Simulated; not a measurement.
# Calculated gradients around a point defect for ZnS with Li replacing Zn

Defect: Li replacing Zn, cell charge -1, 48 atoms; a supercell of ZnS (space group P6_3mc) built from a COD entry, with the ions relaxed around the defect (PBE).

```xyz
48
Lattice="7.6454 0.0000 0.0000 -5.7340 9.9317 0.0000 0.0000 0.0000 12.5200" Properties=species:S:1:pos:R:3 pbc="T T T"
Zn   -0.0009   -0.0099    0.0429
Zn   -1.9211    3.3175    0.0483
Zn   -3.8233    6.6169    0.0157
Zn    3.8228    0.0105    0.0208
Zn    1.9215    3.3198    0.0484
Zn    0.0009    6.6102    0.0154
Zn   -0.0014    0.0347    6.2573
Zn   -1.8867    3.2883    6.2539
Zn   -3.8215    6.6237    6.2419
Zn    3.8235    0.0112    6.2394
Zn    1.8864    3.2901    6.2527
Zn   -0.0013    6.6183    6.2405
Li    0.0023    2.2012    3.1404
Zn   -1.9214    5.4704    3.1023
Zn   -3.8504    8.8483    3.1058
Zn    3.8227    2.2615    3.0897
Zn    1.9228    5.4843    3.0989
Zn    0.0258    8.8339    3.1039
Zn    1.9093    1.1072    9.4016
Zn   -0.0008    4.4076    9.3994
Zn   -1.9099    7.7284    9.3929
Zn    5.7357    1.1068    9.4016
Zn    3.8235    4.4186    9.3974
Zn    1.9099    7.7177    9.3945
S    -0.0038   -0.0122    2.3399
S    -1.9041    3.3045    2.3423
S    -3.8146    6.6323    2.3477
S     3.8237    0.0075    2.3547
S     1.9071    3.3128    2.3428
S    -0.0067    6.6114    2.3495
S    -0.0007   -0.0080    8.6169
S    -1.9170    3.3130    8.6122
S    -3.8203    6.6247    8.5953
S     3.8230    0.0038    8.5972
S     1.9169    3.3148    8.6120
S    -0.0025    6.6168    8.5961
S    -0.0003    2.2068    5.5053
S    -1.9140    5.5109    5.4727
S    -3.8270    8.8316    5.4752
S     3.8227    2.2174    5.4709
S     1.9139    5.5140    5.4714
S     0.0037    8.8281    5.4748
S     1.9086    1.1060   11.7426
S    -0.0012    4.4084   11.7368
S    -1.9096    7.7288   11.7383
S     5.7361    1.1055   11.7409
S     3.8242    4.4211   11.7274
S     1.9097    7.7159   11.7316
```

Sites (sets of like atoms) are named by element and the number of their first atom in this list.

The defect sits at fractional position (0.1665, 0.2216, 0.2508).

Level of theory: DFT, r2SCAN, plane waves and PAW, scalar-relativistic, 500 eV cutoff, Γ-centred 3×2×2 k-points, Fermi–Dirac smearing 0.01 eV, cell charge -1.

V_zz is the principal component of the electric field gradient with the largest magnitude, η = (V_xx − V_yy)/V_zz and C_Q = eQV_zz/h.

Moments used: Q(7Li) = -40.10 mb; Q(33S) = -69.40 mb; Q(67Zn) = 122.0 mb.

The last gradient column comes from a run on the pure host: its own cell of 8 atoms at the same lattice, r2SCAN, 10×10×3 k-points, ions relaxed with PBE. Small differences can come from the two k-meshes.

Problem. What gradients do the nuclei at and around the defect feel?

Solution. The run is not spin-polarised.

```
site  atoms alike  distance (Å)  to the next image (Å)  V_zz (10²¹ V/m²)     η  C_Q (MHz)  V_zz (η) in the pure host
  Li            1          0.00                   7.65            <0.005     –         ≈0            Zn 0.007 (0.00)
 S26            1          2.34                   5.90             -6.86  0.13       11.5               0.094 (0.00)
 S29            1          2.35                   5.90             -6.89  0.11       11.6               0.094 (0.00)
 S25            1          2.35                   7.99             -6.98  0.05       11.7               0.094 (0.00)
 S37            1          2.36                   8.00             -6.76  0.01       11.4                0.20 (0.00)
Zn15            1          3.79                   6.63             -1.88  0.50      -5.55               0.007 (0.00)
Zn14            1          3.79                   6.59             -2.22  0.39      -6.53               0.007 (0.00)
 Zn7            1          3.80                   8.53             -2.06  0.03      -6.09                0.15 (0.00)
 Zn8            2          3.80                   6.63             -1.99  0.20      -5.88                0.15 (0.00)
 S33            1          7.98                   8.00              0.16  0.79     -0.266               0.094 (0.00)
Zn21            1          8.55                   8.55             -0.22  0.44     -0.656               0.007 (0.00)
```

The nearest sites are listed, then the nearest (where missing) and the farthest of each element: 11 of 47 sites, with |V_zz| up to 2.51 on the others.

Against the pure host, among the host's own atoms, the gradient tensor moves most on S37 at 2.36 Å, by 6.97 along its most changed direction (V_zz from 0.20 to -6.76); on Zn21, the farthest listed (8.55 Å), it moves by 0.23. On S26, S29, S25, Zn7, Zn8 and S33 the largest value lies along another axis than in the host, so the two V_zz can't be compared directly. On S37 the defect's part outweighs the host's, and V_zz turns sign along the same axis.

The impurity has 4 S at 2.34–2.36 Å.

The defect repeats with the cell of 48 atoms, so it feels its images. S33 and Zn21 lie about as near to a second image as to the first, so V_zz and η there (zeros too) aren't those beside a lone defect. The shape of the repeated cell lowers the symmetry of the defect's site from 3m to 1, so η and the spread among like neighbours partly reflect the cell. A uniform background compensates the cell's charge. With these PAW files V_zz is typically within 2 to 3 % of all-electron values, but misses above 10 % occur on Zn.

Timing: of two timed runs behind this (inputs of 8 to 48 atoms), the shorter took 1.7 min of wall time and the longer 4 min, on 1 to 4 threads of Arm Neoverse N1 or Arm Neoverse V1. Launch command of the longer: `dft run input.yaml --threads 4 --pin off --max-ram 8192MiB --backend cpu --events-out ev --progress --plain --runs-dir out`. The machines were shared with other jobs. The program was a development build.
